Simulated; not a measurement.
Method: r2SCAN, no spin polarisation; PAW, plane waves to 500 eV, 9×9×7 Γ-centred mesh, fermi-dirac occupations (width 0.1 eV), atoms fixed.

Computed maps in the lattice plane spanned by b (left to right, 4.39 Å, 13 points from zero) and c (bottom to top, 5.08 Å, 15 points from zero), 90° apart, at height 0.667 along a. The fields are smooth PAW ones with compensation charges, not the true ones near nuclei.

Valence density. Digits on a logarithmic scale: 0 up to 0.03 e/Å³, each further digit a factor of 1.6, 9 from 1.3 e/Å³ up:
```
2357986432333
2356876432232
2356776432222
3457886543323
4579999644333
4579999654444
4579999654444
4557886544444
4445554444444
3333333333444
3222222223333
2111111122333
2122332112333
2234554222343
2246775323443
```

ELF. Ten even steps from '0' (0.01) to '9' (1.00):
```
0189999600110
0169998500000
1234444310000
3322112232222
4321001244444
5320201245545
5421001255445
5532222355444
4432223445445
4322222334555
3210001123443
1000000001111
0002441000000
0038997100010
0079999400121
```

Problem. The cell is SrGaGeH. Which atoms lie within 0.2 Å of this plane, and where (fractions of b and c)?

Solution. H at (0.33, 0.94), Ga at (0.33, 0.60). The whole cell:
```
Sr Ge H Ga
1.0
     4.38832    0.00000    0.00000
    -2.19416    3.80040    0.00000
     0.00000    0.00000    5.08168
Sr Ge H Ga
1 1 1 1
Direct
  0.00000 0.00000 0.00000
  0.33330 0.66670 0.45210
  0.66670 0.33330 0.93660
  0.66670 0.33330 0.60060
```

Origin: a known structure type with other elements, at an estimated volume, so it need not be a known compound.

The run behind this (4 atoms in its input) took 43 s (wall time) on one thread (processor not recorded). The program was a development build.
